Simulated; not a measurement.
Structure: Al₃GaN₄, ordered on the zincblende lattice (I-42m) with 8 atoms a cell, at its r2SCAN minimum. Space group I-42m (No. 121), tetragonal; a = 4.402 Å, c = 8.800 Å in the conventional setting, 10.66 Å³ an atom. Al is surrounded by 4 N at 1.89 Å; N is surrounded by 3 Al at 1.89 Å and 1 Ga at 1.95 Å; Ga is surrounded by 4 N at 1.95 Å.

4 runs of the program on this cell differ in the functional (and in the settings that go with it). Levels are in eV from each run's valence top; v1 is the last filled band, c1 the first empty one.

Run A, mean stress -0.5 GPa (compression positive):
```
point     v5     v3     v1    c1    c2    c3
    Γ  -2.17  -0.04   0.00  4.62  4.86  7.52
    X  -0.83  -0.55  -0.48  7.53  8.49  9.06
    P  -1.42  -0.68  -0.51  7.87  9.10  9.10
```

Run B, mean stress -0.6 GPa (compression positive):
```
point     v5     v3     v1    c1    c2    c3
    Γ  -2.18  -0.04   0.00  5.35  5.57  8.28
    X  -0.84  -0.55  -0.48  8.27  9.24  9.82
    P  -1.44  -0.69  -0.51  8.62  9.86  9.86
```

Run C, mean stress +5.0 GPa (compression positive):
```
point     v5     v3     v1    c1    c2    c3
    Γ  -2.00  -0.04   0.00  3.43  3.51  6.16
    X  -0.74  -0.51  -0.46  5.97  7.02  7.55
    P  -1.35  -0.60  -0.49  6.27  7.57  7.57
```

Run D, mean stress 0.0 GPa (compression positive):
```
point     v5     v3     v1    c1    c2    c3
    Γ  -2.05  -0.04   0.00  3.99  4.09  6.79
    X  -0.77  -0.52  -0.46  6.64  7.78  8.28
    P  -1.35  -0.62  -0.49  6.92  8.33  8.33
```

Q: Match the runs to PBE, r2SCAN, HSE06, PBE0.

A: A is HSE06, B is PBE0, C is PBE, D is r2SCAN. In order of the gap: PBE 3.41, r2SCAN 3.98, HSE06 4.61, PBE0 5.34 eV. The stress vanishes for r2SCAN, which relaxed the cell.

Note: simulated data, non-magnetic, for a generated structure that need not be the stable one.

The stress of a hybrid is loosely converged in these runs.

Wall-clock times with 8 atoms in the input: PBE band structure, 5.5 s; r2SCAN single point, 10 s; PBE relaxation, 27 s; r2SCAN relaxation, 30 s; HSE06 single point, 2.2 min; PBE0 single point, 2.2 min. They ran on 4 threads of Arm Neoverse V2. Launch command: `dft run input.yaml --threads 4 --pin off --max-ram 6451MiB --backend cpu --events-out ev --progress --plain --runs-dir out`. This isn't a like-for-like benchmark. The hosts were shared with other jobs. The program was a development build.
